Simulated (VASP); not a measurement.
CrBr2:

```
CELL_PARAMETERS angstrom
0.00000 3.30753 3.30753
3.30753 0.00000 3.30753
3.30753 3.30753 0.00000
ATOMIC_POSITIONS crystal
Cr 0.00000 0.00000 0.00000
Br 0.25000 0.25000 0.25000
Br 0.75000 0.75000 0.75000
```

Measurements of this composition are mostly on another form, of space group No. 12.

Base run:

| Item | Value |
| --- | --- |
| Program | VASP 6.6.1 |
| Functional | PBEsol |
| Potentials or basis | VASP PAW PBE potentials, release 64 (Cr_pv, Br) |
| Cutoff | 520 eV |
| k mesh | 5 × 5 × 5 |
| Occupations | gaussian, width 0.05 eV |
| Spin | no spin polarisation |

Its results: band gap on the k mesh 0.06 eV, indirect (least direct gap 0.10 eV); pressure -10.1 GPa.

Problem. The run is repeated on the same cell with these changes: spin from no spin polarisation to non-collinear spin, random start; further incar settings from ALGO = Normal; EDIFF = 1e-06 to ALGO = Normal; EDIFF = 1e-06; NBANDS = 39. What comes out?

Solution. Band gap on the k mesh none (metal or under the smearing width); pressure -1.0 GPa; net moment 4.00 μB per cell.

Caveats: the PAW data sets were made with another functional, which shifts forces and pressure a little; an odd mesh through Γ misses points on the zone boundary, where band edges often lie (some runs); semilocal functionals often make such compounds metallic where correlation or magnetic order opens a gap, which also shifts bond lengths (some runs).

Timing: of two timed runs behind this (PBEsol single point; inputs of 3 atoms), the shorter took 10 s of wall time and the longer 7.2 min, on one MPI rank of Intel Xeon 6975P-C (Granite Rapids). Launch command of the longer: `mpirun -np 1 vasp_ncl > vasp.out`. The hosts were shared with other jobs.
